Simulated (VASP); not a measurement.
Runs of VASP 6.6.1 on ZrCu. It takes space group F-43m (No. 216, cubic). Conventional cell: a = 4.996 Å, b = 4.996 Å, c = 4.996 Å, α = 90.00°, β = 90.00°, γ = 90.00°. Zr (site symmetry -43m) is surrounded by 4 Cu at 2.16 Å. Cu (site symmetry -43m) is surrounded by 4 Zr at 2.16 Å. The cell was built by a generator and needn't be a form met in nature.

```csv
task,level,potentials or basis,cell,cutoff (eV),smearing,gap on the mesh (eV),pressure (GPa),relaxed volume (Å³/atom)
electrostatic potential,vdW-DF-cx,"VASP PAW PBE potentials, release 64 (Zr_sv, Cu)",volume scaled by 1.04,520,gaussian 0.05 eV,none,64.0,-
relaxation of cell and atoms,LDA,"VASP PAW LDA potentials, release 64 (Zr_sv, Cu)",relaxed,600,methfessel-paxton 0.2 eV,none,0.0,23.01
single point,PBE,"VASP PAW PBE potentials, release 64 (Zr_sv, Cu)",as given,520,fermi-dirac 0.05 eV,none,81.8,-
relaxation of cell and atoms,PBE,"VASP PAW PBE potentials, release 64 (Zr_sv, Cu)",relaxed,600,methfessel-paxton 0.2 eV,none,0.0,(a)
```

Alike in all rows: no spin polarisation; k mesh 9 × 9 × 9.

**Question.** Fill in the values left out.

**Answer.** (a) 24.77.

Caveats: the volume moved by over 15 % at a fixed basis, so the end points are rough (some runs); the PAW data sets were made with another functional, which shifts forces and pressure a little (some runs); the pressure on the cell as given is tens of GPa (some runs).

A k mesh can miss the band edges, and the runs leave out spin-orbit coupling on Zr.

A gap of «none» marks a metal or a gap under the smearing width.

Cost: 4 timed runs behind this (inputs of 2 atoms) took 25 to 96 s of wall time each, on one MPI rank of Intel Xeon 6975P-C (Granite Rapids). Among them: PBE single point, 25 s; LDA cell relaxation, 77 s; PBE cell relaxation, 96 s. Launch command: `mpirun -np 1 vasp_std > vasp.out`. Each time covers all that its run computed. The hosts were shared with other jobs.
